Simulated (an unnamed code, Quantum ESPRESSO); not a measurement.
# Gate doping of black phosphorene, 1 layer, part 2 of 8

Wanted: induced charge and band edges of black phosphorene, 1 layer beside a charged plate.

Quantum ESPRESSO 7.5; plane-wave DFT, PBE, GBRV ultrasoft pseudopotentials; geometry by the unnamed code with PAW datasets.

So far: Set-up; Geometry from the unnamed code.

### 3. Self-consistent run: neutral sheet, no gate

The neutral sheet is the reference for densities and bands.

Level of this step: plane-wave DFT, PBE, GBRV ultrasoft pseudopotentials (Quantum ESPRESSO 7.5).

File g0.in:

```
&control
  prefix = 'g0'
  outdir = './out'
  pseudo_dir = './pseudo'
  calculation = 'scf'
  tprnfor = .true.
  tefield = .true.
  dipfield = .true.
/
&system
  ibrav = 0
  nat = 4
  ntyp = 1
  ecutwfc = 40
  ecutrho = 200
  occupations = 'smearing'
  smearing = 'fd'
  degauss = 0.004
  edir = 3
  emaxpos = 0.227274
  eopreg = 0.01
  eamp = 0.0
  nbnd = 16
/
&electrons
  conv_thr = 1e-07
  mixing_beta = 0.4
  electron_maxstep = 120
  mixing_mode = 'local-TF'
/
ATOMIC_SPECIES
  P   30.9738  p_pbe_v1.5.uspp.F.UPF
CELL_PARAMETERS angstrom
  4.62842268866771 -0.00000000000000 0.00000000000000
  -0.00000000000000 3.30236191789159 -0.00000000000000
  0.00000000000000 -0.00000000000000 24.24000000000000
ATOMIC_POSITIONS crystal
  P   0.088994109472 0.000000000000 0.456545682663
  P   0.410906952518 0.500000000000 0.456544228950
  P   0.911005866329 -0.000000000000 0.543454317153
  P   0.589093071681 0.500000000000 0.543455771233
K_POINTS automatic
  8 12 1 0 0 0
```

Command:

```
$ OMP_NUM_THREADS=1 mpirun -n 4 pw.x -nk 4 -in g0.in > g0.out
```

The log of the run:

```text
Program PWSCF v.7.5 starts
[citation notice left out]

     Parallel version (MPI & OpenMP), running on       4 processor cores
     Number of MPI processes:                 4
     Threads/MPI process:                     1

     MPI processes distributed on     1 nodes
[...]
Current dimensions of program PWSCF are:
     Max number of different atomic species (ntypx) = 10
     Max number of k-points (npk) =  40000
     Max angular momentum in pseudopotentials (lmaxx) =  4
     Presently no symmetry can be used with electric field

     K-points division:     npool     =       4
     Subspace diagonalization in iterative solution of the eigenvalue problem:
     a serial algorithm will be used

     G-vector sticks info
     --------------------
     sticks:   dense  smooth     PW     G-vecs:    dense   smooth      PW
     Sum         871     699    203               119361    85587   14083

     Using Slab Decomposition

     bravais-lattice index     =            0
     lattice parameter (alat)  =       8.7465  a.u.
     unit-cell volume          =    2500.2699 (a.u.)^3
     number of atoms/cell      =            4
     number of atomic types    =            1
     number of electrons       =        20.00
     number of Kohn-Sham states=           16
     kinetic-energy cutoff     =      40.0000  Ry
     charge density cutoff     =     200.0000  Ry
     scf convergence threshold =      1.0E-07
     mixing beta               =       0.4000
     number of iterations used =            8  local-TF  mixing
     Exchange-correlation=  SLA  PW   PBX  PBC
                           (   1   4   3   4   0   0   0)

     celldm(1)=   8.746451  celldm(2)=   0.000000  celldm(3)=   0.000000
     celldm(4)=   0.000000  celldm(5)=   0.000000  celldm(6)=   0.000000

     crystal axes: (cart. coord. in units of alat)
               a(1) = (   1.000000  -0.000000   0.000000 )
               a(2) = (  -0.000000   0.713496  -0.000000 )
               a(3) = (   0.000000  -0.000000   5.237205 )

     reciprocal axes: (cart. coord. in units 2 pi/alat)
               b(1) = (  1.000000  0.000000  0.000000 )
               b(2) = (  0.000000  1.401549  0.000000 )
               b(3) = (  0.000000  0.000000  0.190942 )

     PseudoPot. # 1 for P  read from file:
     ./pseudo/p_pbe_v1.5.uspp.F.UPF
     Pseudo is Ultrasoft + core correction, Zval =  5.0
     Generated by new atomic code, or converted to UPF format
     Using radial grid of  903 points,  6 beta functions with:
                l(1) =   0
                l(2) =   0
                l(3) =   1
                l(4) =   1
                l(5) =   2
                l(6) =   2
     Q(r) pseudized with  8 coefficients,  rinner =    1.300   1.300   1.300
                                                       1.300   1.300

     atomic species   valence    mass     pseudopotential
     P                 5.00    30.97380     P ( 1.00)

     No symmetry found

   Cartesian axes

     site n.     atom                  positions (alat units)
         1        P      tau(   1) = (   0.0889941   0.0000000   2.3910235  )
         2        P      tau(   2) = (   0.4109070   0.3567481   2.3910159  )
         3        P      tau(   3) = (   0.9110059  -0.0000000   2.8461818  )
         4        P      tau(   4) = (   0.5890931   0.3567481   2.8461895  )

     number of k points=    50  Fermi-Dirac smearing, width (Ry)=  0.0040
                       cart. coord. in units 2pi/alat
        k(    1) = (   0.0000000   0.0000000   0.0000000), wk =   0.0208333
        k(    2) = (   0.0000000   0.1167958   0.0000000), wk =   0.0416667
        k(    3) = (   0.0000000   0.2335915   0.0000000), wk =   0.0416667
        k(    4) = (   0.0000000   0.3503873   0.0000000), wk =   0.0416667
        k(    5) = (   0.0000000   0.4671831   0.0000000), wk =   0.0416667
        k(    6) = (   0.0000000   0.5839788   0.0000000), wk =   0.0416667
        k(    7) = (   0.0000000  -0.7007746   0.0000000), wk =   0.0208333
        k(    8) = (   0.1250000   0.0000000   0.0000000), wk =   0.0416667
        k(    9) = (   0.1250000   0.1167958   0.0000000), wk =   0.0416667
        k(   10) = (   0.1250000   0.2335915   0.0000000), wk =   0.0416667
[...]
k(   50) = (  -0.5000000  -0.7007746   0.0000000), wk =   0.0208333

     Dense  grid:   119361 G-vectors     FFT dimensions: (  40,  30, 216)

     Smooth grid:    85587 G-vectors     FFT dimensions: (  36,  25, 192)

     Initial potential from superposition of free atoms

     starting charge      19.9994, renormalised to      20.0000

     negative rho (up, down):  1.842E-04 0.000E+00

     Adding external electric field

     Computed dipole along edir(3) :
        Dipole               -0.0000 Ry au,         -0.0000 Debye
        Dipole field         -0.0000 Ry au,

        Potential amp.        0.0000 Ry
        Total length         45.3489 bohr

     Starting wfcs are   16 randomized atomic wfcs

     Self-consistent Calculation

     iteration #  1     ecut=    40.00 Ry     beta= 0.40
     Davidson diagonalization with overlap
     ethr =  1.00E-02,  avg # of iterations =  3.3

     Threshold (ethr) on eigenvalues was too large:
     Diagonalizing with lowered threshold

     Davidson diagonalization with overlap
     ethr =  3.04E-04,  avg # of iterations =  4.2

     negative rho (up, down):  4.702E-05 0.000E+00

     Adding external electric field

     Computed dipole along edir(3) :
        Dipole               -0.0248 Ry au,         -0.0629 Debye
        Dipole field         -0.0001 Ry au,

        Potential amp.        0.0113 Ry
        Total length         45.3489 bohr

     total energy              =     -62.07119290 Ry
     estimated scf accuracy    <       0.06276240 Ry

     iteration #  2     ecut=    40.00 Ry     beta= 0.40
[...]
negative rho (up, down):  6.948E-06 0.000E+00

[...]
Dipole               -0.1047 Ry au,         -0.2660 Debye
[...]
total energy              =     -62.06391187 Ry
     estimated scf accuracy    <       0.03284465 Ry

     iteration #  3     ecut=    40.00 Ry     beta= 0.40
[...]
total energy              =     -62.06548983 Ry
     estimated scf accuracy    <       0.00147308 Ry

     iteration #  5     ecut=    40.00 Ry     beta= 0.40
[...]
Dipole               -0.1895 Ry au,         -0.4816 Debye
[...]
total energy              =     -62.06542057 Ry
     estimated scf accuracy    <       0.00100928 Ry

     iteration #  6     ecut=    40.00 Ry     beta= 0.40
[...]
negative rho (up, down):  3.874E-04 0.000E+00

[...]
Dipole               -0.1442 Ry au,         -0.3665 Debye
[...]
total energy              =     -62.06535900 Ry
     estimated scf accuracy    <       0.00056689 Ry

     iteration #  7     ecut=    40.00 Ry     beta= 0.40
[...]
negative rho (up, down):  1.330E-07 0.000E+00

[...]
Dipole               -0.1084 Ry au,         -0.2756 Debye
[...]
total energy              =     -62.06535699 Ry
     estimated scf accuracy    <       0.00033736 Ry

     iteration #  8     ecut=    40.00 Ry     beta= 0.40
[...]
negative rho (up, down):  7.105E-05 0.000E+00

[...]
Dipole               -0.0549 Ry au,         -0.1395 Debye
[...]
total energy              =     -62.06532044 Ry
     estimated scf accuracy    <       0.00019847 Ry

     iteration #  9     ecut=    40.00 Ry     beta= 0.40
[...]
negative rho (up, down):  1.235E-03 0.000E+00

[...]
Dipole               -0.0228 Ry au,         -0.0580 Debye
[...]
total energy              =     -62.06533129 Ry
     estimated scf accuracy    <       0.00009140 Ry

     iteration # 10     ecut=    40.00 Ry     beta= 0.40
[...]
c_bands:  1 eigenvalues not converged
[...]
negative rho (up, down):  1.137E-03 0.000E+00

[...]
Dipole               -0.0083 Ry au,         -0.0210 Debye
[...]
total energy              =     -62.06538027 Ry
     estimated scf accuracy    <       0.00002407 Ry

     iteration # 11     ecut=    40.00 Ry     beta= 0.40
[...]
negative rho (up, down):  9.849E-04 0.000E+00

[...]
Dipole               -0.0052 Ry au,         -0.0133 Debye
[...]
total energy              =     -62.06538472 Ry
     estimated scf accuracy    <       0.00000713 Ry

     iteration # 12     ecut=    40.00 Ry     beta= 0.40
[...]
negative rho (up, down):  5.615E-04 0.000E+00

[...]
Dipole               -0.0006 Ry au,         -0.0017 Debye
[...]
total energy              =     -62.06538493 Ry
     estimated scf accuracy    <       0.00000305 Ry

     iteration # 13     ecut=    40.00 Ry     beta= 0.40
[...]
c_bands:  1 eigenvalues not converged
[...]
negative rho (up, down):  5.173E-04 0.000E+00

[...]
Dipole               -0.0003 Ry au,         -0.0007 Debye
[...]
total energy              =     -62.06538551 Ry
     estimated scf accuracy    <       0.00000043 Ry

     iteration # 14     ecut=    40.00 Ry     beta= 0.40
[...]
negative rho (up, down):  4.668E-04 0.000E+00

[...]
Dipole                0.0001 Ry au,          0.0002 Debye
[...]
total energy              =     -62.06538572 Ry
     estimated scf accuracy    <       0.00000011 Ry

     iteration # 15     ecut=    40.00 Ry     beta= 0.40
[...]
negative rho (up, down):  4.695E-04 0.000E+00

[...]
Dipole                0.0003 Ry au,          0.0006 Debye
[...]
End of self-consistent calculation

          k = 0.0000 0.0000 0.0000 ( 10681 PWs)   bands (ev):

   -17.5001 -15.0481 -11.7303  -8.2075  -7.2711  -7.0334  -5.8749  -4.3043
    -4.2065  -2.5666  -1.6604  -0.9247   0.0934   0.7345   1.8204   1.9676

          k = 0.0000 0.1168 0.0000 ( 10701 PWs)   bands (ev):

   -17.4176 -14.9620 -11.7614  -8.1451  -7.3385  -6.9607  -6.3537  -4.7926
    -4.1745  -2.5780  -1.5835  -0.2264   0.2761   0.7556   1.9051   2.0603

          k = 0.0000 0.2336 0.0000 ( 10651 PWs)   bands (ev):

   -17.1715 -14.7040 -11.9052  -7.9658  -7.7249  -7.2219  -6.7471  -5.4927
    -4.1148  -2.6939  -1.3569  -0.5991   1.3752   1.6559   1.9030   2.3032

          k = 0.0000 0.3504 0.0000 ( 10657 PWs)   bands (ev):

   -16.7653 -14.2760 -12.2865  -8.6504  -7.8475  -7.6986  -6.4075  -5.6650
    -4.1564  -2.9797  -1.2832  -1.0029   0.8083   0.9351   2.1787   2.6964

          k = 0.0000 0.4672 0.0000 ( 10652 PWs)   bands (ev):

   -16.2065 -13.6810 -12.9623  -9.8158  -8.0145  -7.4205  -5.9782  -5.4879
    -4.4169  -3.4493  -1.4253  -0.6942  -0.2692   0.1697   1.3185   2.7216

          k = 0.0000 0.5840 0.0000 ( 10690 PWs)   bands (ev):

   -15.5085 -13.8159 -12.9242 -10.9667  -7.8189  -7.3009  -5.5412  -5.2701
    -4.6482  -4.0156  -1.0576  -1.0570  -1.0552   0.4373   0.4378   1.9682

[...]
the Fermi energy is    -2.0972 ev

!    total energy              =     -62.06538571 Ry
     estimated scf accuracy    <       0.00000002 Ry
     smearing contrib. (-TS)   =      -0.00000083 Ry
     internal energy E=F+TS    =     -62.06538489 Ry

     The total energy is F=E-TS. E is the sum of the following terms:
     one-electron contribution =    -474.19678072 Ry
     hartree contribution      =     239.89578735 Ry
     xc contribution           =     -23.57098291 Ry
     ewald contribution        =     195.80659139 Ry
     electric field correction =       0.00000000 Ry

     convergence has been achieved in  15 iterations

     negative rho (up, down):  4.695E-04 0.000E+00

     Forces acting on atoms (cartesian axes, Ry/au):

     atom    1 type  1   force =    -0.00019448    0.00000025    0.00005836
     atom    2 type  1   force =     0.00029464   -0.00000024    0.00007989
     atom    3 type  1   force =     0.00018865   -0.00000010   -0.00005844
     atom    4 type  1   force =    -0.00028881    0.00000010   -0.00007981

     Total force =     0.000513     Total SCF correction =     0.000254
     SCF correction compared to forces is large: reduce conv_thr to get better values

[...]
=------------------------------------------------------------------------------=
   JOB DONE.
=------------------------------------------------------------------------------=
[key lines of the parts left out:]
Dipole field          0.0000 Ry au,
```

This step gave:

- free energy: -844.4426 eV
- Fermi energy: -2.097 eV
- dipole along the normal: 1.25e-4 e·Å
- valence top, on the run's zero: -2.567 eV
- conduction bottom, on the run's zero: -1.660 eV
- gap by band count: 0.9062 eV

The run needed 15 iterations to bring the estimated error under 1e-07 Ry.

### 4. Density by pp.x

The density shows how far the electrons spill into the vacuum.

File g0.rho.in:

```
&inputpp
  prefix = 'g0'
  outdir = './out'
  filplot = 'g0.rho.dat'
  plot_num = 0
/
```

Command:

```
$ OMP_NUM_THREADS=1 mpirun -n 4 pp.x -in g0.rho.in > g0.rho.out
```

The log of the run:

```text
[banner, memory and clock lines left out]
Program POST-PROC v.7.5 starts

          URL

     ./out/g0.save/

     IMPORTANT: XC functional enforced from input :
     Exchange-correlation= PBE
                           (   1   4   3   4   0   0   0)
     Any further DFT definition will be discarded
     Please, verify this is what you really want

     negative rho (up, down):  4.695E-04 0.000E+00

     Adding external electric field

     Computed dipole along edir(3) :
        Dipole                0.0003 Ry au,          0.0006 Debye
        Dipole field          0.0000 Ry au,

        Potential amp.       -0.0001 Ry
        Total length         45.3489 bohr

     Calling punch_plot, plot_num =   0
     Writing data to file  g0.rho.dat
     Message from routine chdens:
     namelist plot not found or invalid, exiting
```

Numbers from this step:

```
electrons by integration : 20.00 e
```

Mean over planes. Valence density, planar mean against z:

z (Å), valence density, planar mean (e/Å³) and a bar:
```
      7.0      0.000 
      7.5      0.000 
      8.0      0.000 
      8.5      0.001 
      9.0      0.006 
      9.5      0.027 ##
     10.0      0.112 #########
     10.5      0.295 ########################
     11.0      0.367 ##############################
     11.5      0.320 ##########################
     12.0      0.251 #####################
     12.5      0.292 ########################
     13.0      0.345 ############################
     13.5      0.332 ###########################
     14.0      0.198 ################
     14.5      0.055 #####
     15.0      0.013 #
     15.5      0.003 
     16.0      0.001 
     16.5      0.000 
     17.0      0.000
```

Valence density in the ca plane at fractional y = 0.000, with atoms of P within 0.2 Å of it. It is the smooth field of the valence electrons, not physical close to the nuclei.

Ten steps, logarithmic in the rise over the least value, from '0' (0.0 e/Å³) to '9' (1.1 e/Å³), each cell a mean:
```
00000000000000000001357898889899885310000000
00000000000000000001235677778888875310000000
00000000000000000000123455567888864210000000
00000000000000000000112333456777653210000000
00000000000000000000112333345666542100000000
00000000000000000000123444444454432100000000
00000000000000000000123555544343321100000000
00000000000000000001134677654333321000000000
00000000000000000001246788865444321100000000
00000000000000000001357888886666543100000000
00000000000000000001358899888888764210000000
00000000000000000001358988999988975310000000
```
Columns run along c (16.0 Å, from fractional 0.09 to 0.75 of the cell), rows up along a (4.6 Å). Atoms in or near the plane, at fractional coordinates: P at (0.46, 0.09), P at (0.54, 0.91).

### 5. Potential by pp.x

The neutral sheet's potential is written as the reference.

File g0.pot.in:

```
&inputpp
  prefix = 'g0'
  outdir = './out'
  filplot = 'g0.pot.dat'
  plot_num = 11
/
```

Command:

```
$ OMP_NUM_THREADS=1 mpirun -n 4 pp.x -in g0.pot.in > g0.pot.out
```

[end of part 2 of 8]

[Logs are printed without paths, hosts, clocks, repeated set-up lines and the standing remarks that a program may print on its own settings, such as how far it seeks lower states.]

[Hosts, paths, dates, database ids (printed as entryN), source tags and the programs' standing remarks are cut or masked in the printed files.]

[Maps of the electrostatic potential energy from the unnamed code leave out the sawtooth potential of an applied field or a dipole correction, so their vacuum need not be flat; planar profiles and work functions include it.]
